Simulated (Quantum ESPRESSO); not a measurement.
# BAs, zinc blende or diamond type, strained in the (001) plane: a series in biaxial strain in the plane, part 2 of 6

Wanted: a table for BAs, zinc blende or diamond type, strained in the (001) plane against biaxial strain in the plane, and what can be fitted to it.

Quantum ESPRESSO 7.5; plane-wave DFT, PBE, GBRV ultrasoft pseudopotentials.

So far. Step 2 (Relaxing cell and ions of the reference):  The last row is no step: it is a fresh SCF in the final cell with a new plane-wave basis, +0 meV from the row before.

**3. Variable-cell relaxation, -4 %**

What the set-up leaves free in this member is relaxed.

Contents of m0.relax.in:

```
&control
  prefix = 'm0.relax'
  outdir = './out'
  pseudo_dir = './pseudo'
  nstep = 40
  forc_conv_thr = 0.001
  calculation = 'vc-relax'
/
&system
  ibrav = 0
  nat = 4
  ntyp = 2
  ecutwfc = 50
  ecutrho = 250
  occupations = 'fixed'
/
&electrons
  conv_thr = 1e-10
  mixing_beta = 0.6
  electron_maxstep = 120
/
&ions
/
&cell
  cell_dofree = 'z'
  press_conv_thr = 0.3
/
ATOMIC_SPECIES
  B   10.8100  b_pbe_v1.4.uspp.F.UPF
  As  74.9216  as_pbe_v1.uspp.F.UPF
CELL_PARAMETERS angstrom
  3.27122302944000 0.00000000000000 0.00000000000000
  0.00000000000000 3.27122302944000 0.00000000000000
  0.00000000000000 0.00000000000000 4.81829167200000
ATOMIC_POSITIONS crystal
  B   0.000000000000 0.000000000000 0.000000000000
  As  0.500000000000 0.000000000000 0.250000321600
  B   0.500000000000 0.500000000000 0.500000000000
  As  0.000000000000 0.500000000000 0.749999678400
K_POINTS automatic
  8 8 6 0 0 0
```

On the command line:

```sh
$ OMP_NUM_THREADS=1 mpirun -n 4 pw.x -nk 4 -in m0.relax.in > m0.relax.out
```

Output:

```text
[banner, memory and clock lines left out]
Program PWSCF v.7.5 starts
[citation notice left out]

[...]
Message from routine setup:
[...]
bravais-lattice index     =            0
     lattice parameter (alat)  =       6.1817  a.u.
     unit-cell volume          =     347.9445 (a.u.)^3
     number of atoms/cell      =            4
     number of atomic types    =            2
     number of electrons       =        16.00
     number of Kohn-Sham states=            8
     kinetic-energy cutoff     =      50.0000  Ry
     charge density cutoff     =     250.0000  Ry
     scf convergence threshold =      1.0E-10
     mixing beta               =       0.6000
     number of iterations used =            8  plain     mixing
     energy convergence thresh.=      1.0E-04
     force convergence thresh. =      1.0E-03
     press convergence thresh. =      3.0E-01
     Exchange-correlation= SLA  PW   PBE  PBE
                           (   1   4   3   4   0   0   0)
     nstep                     =           40

[...]
PseudoPot. # 1 for B  read from file:
     ./pseudo/b_pbe_v1.4.uspp.F.UPF
     Pseudo is Ultrasoft + core correction, Zval =  3.0
     Generated by new atomic code, or converted to UPF format
     Using radial grid of  781 points,  4 beta functions with:
                l(1) =   0
                l(2) =   0
                l(3) =   1
                l(4) =   1
     Q(r) pseudized with  8 coefficients,  rinner =    1.100   1.100   1.100

     PseudoPot. # 2 for As read from file:
     ./pseudo/as_pbe_v1.uspp.F.UPF
     Pseudo is Ultrasoft + core correction, Zval =  5.0
     Generated by new atomic code, or converted to UPF format
     Using radial grid of  875 points,  6 beta functions with:
                l(1) =   0
                l(2) =   0
                l(3) =   1
                l(4) =   1
                l(5) =   2
                l(6) =   2
     Q(r) pseudized with  8 coefficients,  rinner =    1.300   1.300   1.300
                                                       1.300   1.300

     atomic species   valence    mass     pseudopotential
     B                 3.00    10.81000     B ( 1.00)
     As                5.00    74.92160     As( 1.00)

      8 Sym. Ops. (no inversion) found

[...]
number of k points=    60
[...]
Dense  grid:    23241 G-vectors     FFT dimensions: (  32,  32,  45)

     Smooth grid:    16625 G-vectors     FFT dimensions: (  27,  27,  45)

     Initial potential from superposition of free atoms

     starting charge      15.9989, renormalised to      16.0000
     Starting wfcs are   16 randomized atomic wfcs

     per-process dynamical memory:    27.0 Mb

     Self-consistent Calculation

     iteration #  1     ecut=    50.00 Ry     beta= 0.60
     Davidson diagonalization with overlap
     ethr =  1.00E-02,  avg # of iterations =  2.0

     total energy              =     -93.24886528 Ry
     estimated scf accuracy    <       0.31765955 Ry

     iteration #  2     ecut=    50.00 Ry     beta= 0.60
[...]
total energy              =     -93.31771140 Ry
     estimated scf accuracy    <       0.01775071 Ry

     iteration #  3     ecut=    50.00 Ry     beta= 0.60
[...]
total energy              =     -93.31832501 Ry
     estimated scf accuracy    <       0.00324574 Ry

     iteration #  4     ecut=    50.00 Ry     beta= 0.60
[...]
total energy              =     -93.31971220 Ry
     estimated scf accuracy    <       0.00123835 Ry

     iteration #  5     ecut=    50.00 Ry     beta= 0.60
[...]
total energy              =     -93.31919743 Ry
     estimated scf accuracy    <       0.00072317 Ry

     iteration #  6     ecut=    50.00 Ry     beta= 0.60
[...]
total energy              =     -93.31958624 Ry
     estimated scf accuracy    <       0.00058442 Ry

[...]
iteration # 12     ecut=    50.00 Ry     beta= 0.60
[...]
total energy              =     -93.31951549 Ry
     estimated scf accuracy    <       0.00000044 Ry

     iteration # 13     ecut=    50.00 Ry     beta= 0.60
[...]
total energy              =     -93.31951531 Ry
     estimated scf accuracy    <       0.00000029 Ry

     iteration # 14     ecut=    50.00 Ry     beta= 0.60
[...]
total energy              =     -93.31951541 Ry
     estimated scf accuracy    <       0.00000003 Ry

     iteration # 15     ecut=    50.00 Ry     beta= 0.60
[...]
End of self-consistent calculation

          k = 0.0000 0.0000 0.0000 (  2069 PWs)   bands (ev):

    -6.4988  -2.2606   0.3517   5.3899   5.3899   9.1327   9.5594   9.5594

          k = 0.0000 0.0000 0.1132 (  2057 PWs)   bands (ev):

    -6.3469  -3.0001   1.2995   5.5470   5.5470   8.4437   8.8974   8.8974

[...]
highest occupied level (ev):     9.5594

!    total energy              =     -93.31951541 Ry
     estimated scf accuracy    <          6.6E-11 Ry

     The total energy is the sum of the following terms:
     one-electron contribution =      14.27998379 Ry
     hartree contribution      =       2.40077262 Ry
     xc contribution           =     -69.37936658 Ry
     ewald contribution        =     -40.62090524 Ry

     convergence has been achieved in  15 iterations

     Forces acting on atoms (cartesian axes, Ry/au):

     atom    1 type  1   force =     0.00000000    0.00000000    0.00000000
     atom    2 type  2   force =     0.00000000    0.00000000    0.00000070
     atom    3 type  1   force =     0.00000000    0.00000000    0.00000000
     atom    4 type  2   force =     0.00000000    0.00000000   -0.00000070

     Total force =     0.000001     Total SCF correction =     0.000002
     SCF correction compared to forces is large: reduce conv_thr to get better values

     Computing stress (Cartesian axis) and pressure

          total   stress  (Ry/bohr**3)                   (kbar)     P=      127.30
   0.00107941   0.00000000   0.00000000          158.79        0.00        0.00
   0.00000000   0.00107941   0.00000000            0.00      158.79        0.00
   0.00000000   0.00000000   0.00043736            0.00        0.00       64.34

     BFGS Geometry Optimization
     Energy error            =      1.7E-03 Ry
     Gradient error          =      7.0E-07 Ry/Bohr
     Cell gradient error     =      6.4E+01 kbar

     number of scf cycles    =   1
     number of bfgs steps    =   0

     enthalpy           new  =     -93.3195154146 Ry

     new trust radius        =       0.0407912791 bohr
     new conv_thr            =            1.0E-10 Ry

     new unit-cell volume =    351.74897 a.u.^3 (    52.12382 Ang^3 )
     density =      5.46240 g/cm^3

CELL_PARAMETERS (angstrom)
   3.271223029   0.000000000   0.000000000
   0.000000000   3.271223029   0.000000000
   0.000000000   0.000000000   4.870975269

ATOMIC_POSITIONS (crystal)
B                0.0000000000        0.0000000000        0.0000000000
As               0.5000000000        0.0000000000        0.2500003987
B                0.5000000000        0.5000000000        0.5000000000
As               0.0000000000        0.5000000000        0.7499996013

[...]
NEW-OLD atomic charge density approx. for the potential
     New effective cutoffs (rho, wfc):  249.44   49.98

     per-process dynamical memory:    51.9 Mb

[...]
!    total energy              =     -93.32070228 Ry
[...]
Total force =     0.000003     Total SCF correction =     0.000000
[...]
number of bfgs steps    =   1
[...]
new trust radius        =       0.0305184455 bohr
[...]
!    total energy              =     -93.32097680 Ry
[...]
Total force =     0.000002     Total SCF correction =     0.000000
[...]
number of bfgs steps    =   2
[...]
new trust radius        =       0.0007931045 bohr
[...]
!    total energy              =     -93.32097698 Ry
[...]
Total force =     0.000001     Total SCF correction =     0.000000
[...]
Self-consistent Calculation

     iteration #  1     ecut=    50.00 Ry     beta= 0.60
     Davidson diagonalization with overlap
     ethr =  1.00E-06,  avg # of iterations = 10.2

     total energy              =     -93.24593505 Ry
     estimated scf accuracy    <       0.32293325 Ry

[...]
iteration # 19     ecut=    50.00 Ry     beta= 0.60
[...]
End of self-consistent calculation

          k = 0.0000 0.0000 0.0000 (  2133 PWs)   bands (ev):

    -6.5837  -2.5526   0.1000   5.3338   5.3338   8.7260   9.3611   9.3611

          k = 0.0000 0.0000 0.1110 (  2109 PWs)   bands (ev):

    -6.4381  -3.2421   0.9969   5.4850   5.4850   8.0280   8.7173   8.7173

[...]
highest occupied level (ev):     9.3611

!    total energy              =     -93.32101055 Ry
     estimated scf accuracy    <          1.8E-13 Ry

     The total energy is the sum of the following terms:
     one-electron contribution =      13.94593811 Ry
     hartree contribution      =       2.42512907 Ry
     xc contribution           =     -69.31971565 Ry
     ewald contribution        =     -40.37236207 Ry

     convergence has been achieved in  19 iterations

     Forces acting on atoms (cartesian axes, Ry/au):

     atom    1 type  1   force =     0.00000000    0.00000000    0.00000000
     atom    2 type  2   force =     0.00000000    0.00000000    0.00000088
     atom    3 type  1   force =     0.00000000    0.00000000    0.00000000
     atom    4 type  2   force =     0.00000000    0.00000000   -0.00000088

     Total force =     0.000001     Total SCF correction =     0.000000

     Computing stress (Cartesian axis) and pressure

          total   stress  (Ry/bohr**3)                   (kbar)     P=       93.45
   0.00095310  -0.00000000   0.00000000          140.21       -0.00        0.00
  -0.00000000   0.00095310   0.00000000           -0.00      140.21        0.00
   0.00000000   0.00000000  -0.00000049            0.00        0.00       -0.07

[...]
```

The job ended after 46 s (4 MPI ranks of Intel Xeon Platinum 8259CL at 2.50GHz (Skylake/Cascade Lake), shared host; peak memory 0.35 GiB; 3 min of CPU time).

Step by step:

```csv
step,energy less that of the first step (eV),largest force (eV/Å),volume (Å³)
1,0.0000,0.0000,51.56
2,-0.0161,0.0000,52.12
3,-0.0199,0.0000,52.55
4,-0.0199,0.0000,52.56
5,-0.0203,0.0000,52.56
```

```csv
"conventional cell, symmetrised",before,after,change
a (Å),3.271,3.271,-0.0 %
b (Å),3.271,3.271,-0.0 %
c (Å),4.818,4.912,+1.9 %
volume (Å³/atom),12.89,13.14,+1.9 %
```

 The last row is no step: it is a fresh SCF in the final cell with a new plane-wave basis, -0 meV from the row before.

This step gave:

```
free energy                    : -1269.6970 eV
valence top, on the run's zero : 9.361 eV
```

**4. Ground state, -4 %**

The self-consistent run of this member.

Contents of m0.scf.in:

```
&control
  prefix = 'm0.scf'
  outdir = './out'
  pseudo_dir = './pseudo'
  calculation = 'scf'
  tprnfor = .true.
/
&system
  ibrav = 0
  nat = 4
  ntyp = 2
  ecutwfc = 40
  ecutrho = 200
  occupations = 'fixed'
  nbnd = 12
/
&electrons
  conv_thr = 1e-09
  mixing_beta = 0.6
  electron_maxstep = 120
/
ATOMIC_SPECIES
  B   10.8100  b_pbe_v1.4.uspp.F.UPF
  As  74.9216  as_pbe_v1.uspp.F.UPF
CELL_PARAMETERS angstrom
  3.27122302900000 0.00000000000000 0.00000000000000
  0.00000000000000 3.27122302900000 0.00000000000000
  0.00000000000000 0.00000000000000 4.91164007700000
ATOMIC_POSITIONS crystal
  B   0.000000000000 0.000000000000 0.000000000000
  As  0.500000000000 0.000000000000 0.249999846500
  B   0.500000000000 0.500000000000 0.500000000000
  As  0.000000000000 0.500000000000 0.750000153500
K_POINTS automatic
  8 8 6 0 0 0
```

On the command line:

```sh
$ OMP_NUM_THREADS=1 mpirun -n 4 pw.x -nk 4 -in m0.scf.in > m0.scf.out
```

Output:

```text
[banner, memory and clock lines left out]
Program PWSCF v.7.5 starts
[citation notice left out]

[...]
Message from routine setup:
[...]
bravais-lattice index     =            0
     lattice parameter (alat)  =       6.1817  a.u.
     unit-cell volume          =     354.6855 (a.u.)^3
     number of atoms/cell      =            4
     number of atomic types    =            2
     number of electrons       =        16.00
     number of Kohn-Sham states=           12
     kinetic-energy cutoff     =      40.0000  Ry
     charge density cutoff     =     200.0000  Ry
     scf convergence threshold =      1.0E-09
     mixing beta               =       0.6000
     number of iterations used =            8  plain     mixing
     Exchange-correlation= SLA  PW   PBE  PBE
                           (   1   4   3   4   0   0   0)

[...]
PseudoPot. # 1 for B  read from file:
     ./pseudo/b_pbe_v1.4.uspp.F.UPF
     Pseudo is Ultrasoft + core correction, Zval =  3.0
     Generated by new atomic code, or converted to UPF format
     Using radial grid of  781 points,  4 beta functions with:
                l(1) =   0
                l(2) =   0
                l(3) =   1
                l(4) =   1
     Q(r) pseudized with  8 coefficients,  rinner =    1.100   1.100   1.100

     PseudoPot. # 2 for As read from file:
     ./pseudo/as_pbe_v1.uspp.F.UPF
     Pseudo is Ultrasoft + core correction, Zval =  5.0
     Generated by new atomic code, or converted to UPF format
     Using radial grid of  875 points,  6 beta functions with:
                l(1) =   0
                l(2) =   0
                l(3) =   1
                l(4) =   1
                l(5) =   2
                l(6) =   2
     Q(r) pseudized with  8 coefficients,  rinner =    1.300   1.300   1.300
                                                       1.300   1.300

     atomic species   valence    mass     pseudopotential
     B                 3.00    10.81000     B ( 1.00)
     As                5.00    74.92160     As( 1.00)

      8 Sym. Ops. (no inversion) found

[...]
number of k points=    60
[...]
Dense  grid:    16921 G-vectors     FFT dimensions: (  27,  27,  45)

     Smooth grid:    12197 G-vectors     FFT dimensions: (  25,  25,  40)

     Initial potential from superposition of free atoms

     starting charge      15.9989, renormalised to      16.0000
     Starting wfcs are   16 randomized atomic wfcs

     per-process dynamical memory:    21.2 Mb

     Self-consistent Calculation

     iteration #  1     ecut=    40.00 Ry     beta= 0.60
     Davidson diagonalization with overlap
     ethr =  1.00E-02,  avg # of iterations =  2.8

     total energy              =     -93.24913951 Ry
     estimated scf accuracy    <       0.31010699 Ry

     iteration #  2     ecut=    40.00 Ry     beta= 0.60
[...]
total energy              =     -93.31600021 Ry
     estimated scf accuracy    <       0.03122751 Ry

     iteration #  3     ecut=    40.00 Ry     beta= 0.60
[...]
total energy              =     -93.32008130 Ry
     estimated scf accuracy    <       0.00190631 Ry

     iteration #  4     ecut=    40.00 Ry     beta= 0.60
[...]
total energy              =     -93.32047841 Ry
     estimated scf accuracy    <       0.00030896 Ry

     iteration #  5     ecut=    40.00 Ry     beta= 0.60
[...]
total energy              =     -93.32057503 Ry
     estimated scf accuracy    <       0.00001440 Ry

     iteration #  6     ecut=    40.00 Ry     beta= 0.60
[...]
total energy              =     -93.32058643 Ry
     estimated scf accuracy    <       0.00000018 Ry

     iteration #  7     ecut=    40.00 Ry     beta= 0.60
[...]
total energy              =     -93.32058732 Ry
     estimated scf accuracy    <       0.00000007 Ry

     iteration #  8     ecut=    40.00 Ry     beta= 0.60
[...]
total energy              =     -93.32058733 Ry
     estimated scf accuracy    <          2.6E-09 Ry

     iteration #  9     ecut=    40.00 Ry     beta= 0.60
[...]
End of self-consistent calculation

          k = 0.0000 0.0000 0.0000 (  1507 PWs)   bands (ev):

    -6.5832  -2.5516   0.1006   5.3343   5.3343   8.7267   9.3617   9.3617
    11.0111  11.1035  12.3930  12.3930

          k = 0.0000 0.0000 0.1110 (  1519 PWs)   bands (ev):

    -6.4376  -3.2413   0.9976   5.4854   5.4854   8.0288   8.7180   8.7180
    10.8385  11.6242  12.4279  13.2294

[...]
highest occupied, lowest unoccupied level (ev):     9.3617   10.0601

!    total energy              =     -93.32058733 Ry
     estimated scf accuracy    <          2.4E-10 Ry

     The total energy is the sum of the following terms:
     one-electron contribution =      13.94902938 Ry
     hartree contribution      =       2.42517840 Ry
     xc contribution           =     -69.32243302 Ry
     ewald contribution        =     -40.37236209 Ry

     convergence has been achieved in   9 iterations

     Forces acting on atoms (cartesian axes, Ry/au):

     atom    1 type  1   force =     0.00000000    0.00000000    0.00000000
     atom    2 type  2   force =     0.00000000    0.00000000    0.00001786
     atom    3 type  1   force =     0.00000000    0.00000000    0.00000000
     atom    4 type  2   force =     0.00000000    0.00000000   -0.00001786

     Total force =     0.000025     Total SCF correction =     0.000023
     SCF correction compared to forces is large: reduce conv_thr to get better values

[...]
```

The job ended after 5.9 s (4 MPI ranks; peak memory 0.29 GiB).

Numbers from this step:

* free energy: -1269.6913 eV
* valence top, on the run's zero: 9.362 eV
* conduction bottom, on the run's zero: 10.06 eV
* gap by band count: 0.6983 eV

(Continued in part 3 of 6.)

[Logs are printed without paths, hosts, clocks, repeated set-up lines and the standing remarks that a program may print on its own settings, such as how far it seeks lower states.]

[Hosts, paths, dates, database ids (printed as entryN), source tags and the programs' standing remarks are cut or masked in the printed files.]

[Maps of the electrostatic potential energy from the unnamed code leave out the sawtooth potential of an applied field or a dipole correction, so their vacuum need not be flat; planar profiles and work functions include it.]
